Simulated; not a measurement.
## How the functional changes ZrPt (CsCl-type start)

The compound was started in one structure type and brought to zero pressure at each level (plane-wave PAW code unnamed, Gaussian smearing of 0.05 eV, scalar-relativistic unless SOC, spin–orbit coupling, is named).

Whether the compound forms in this structure isn't claimed.

The cell at PBEsol (neighbours within 15 % of each site's shortest distance, so a longer bond may be listed from one end only): Symmetry: Pm-3m, No. 221, cubic system. The conventional cell has a = 3.314 Å, b = 3.314 Å, c = 3.314 Å, α = 90.00°, β = 90.00°, γ = 90.00°. Zr (site symmetry m-3m) has 8 Pt at 2.87 Å as nearest neighbours. Pt (site symmetry m-3m) is surrounded by 8 Zr at 2.87 Å.

| level | cutoff (eV) | k-mesh | final group | a (Å) | V (Å³/atom) | gap (eV) | B0 (GPa) | E_f (eV/atom) |
| --- | --- | --- | --- | --- | --- | --- | --- | --- |
| PBEsol | 420 | 10×10×10 | Pm-3m | 3.314 | 18.20 | metal | 185 | -0.92 |
| PBE | 420 | 10×10×10 | Pm-3m | 3.354 | 18.87 | metal | 169 | -0.93 |
| r²SCAN | 500 | 10×10×10 | Pm-3m | 3.341 | 18.64 | metal | 180 | -0.99 |

Volumes against PBE: PBEsol −3.5 %, r²SCAN −1.2 %. PBEsol < PBE is the usual order of volumes: a stronger gradient correction lowers the energy of inhomogeneous, expanded densities and so lengthens the bonds (here 1.2 % in length from PBEsol to PBE, a third of the change in volume). Of these two, the larger cell is the softer: stretching the PBEsol crystal to the PBE volume along its own (Murnaghan) curve would take its modulus to B0 (V0/V)^B0′ = 185 × (18.20/18.87)^4.2 = 159 GPa, against 169 GPa found, so volume alone would soften it more than is found. The formation energy spans 0.07 eV/atom over the functionals (r²SCAN lowest, PBE and PBEsol highest); the spread holds the functional's effect on the elements as well as on the compound.

The heavy elements are treated without spin–orbit coupling. The PAW datasets were made for PBE. E_f is the formation energy from the elements run alike, at 0 K, without zero-point energy; it is good to about 0.01 eV/atom as a calculation.

All runs used the PAW datasets of the set soft_2.

Wall time of the runs with 2 atoms in the input, where recorded: PBEsol single point (5 runs), 1.3 to 3.4 s each on 4 threads (processor not recorded); PBE single point (8 runs), 1.4 to 9.3 s each on 2 threads of Arm Neoverse V1; r2SCAN single point (6 runs), 3.4 to 15 s each on 2 threads of Arm Neoverse V1. Launch command of the longest: `dft run input.yaml --threads 2 --pin off --max-ram 2662MiB --backend cpu --events-out ev --progress --plain --runs-dir out`. Each time covers all that its run computed. Some hosts were shared, and the program was a development build.
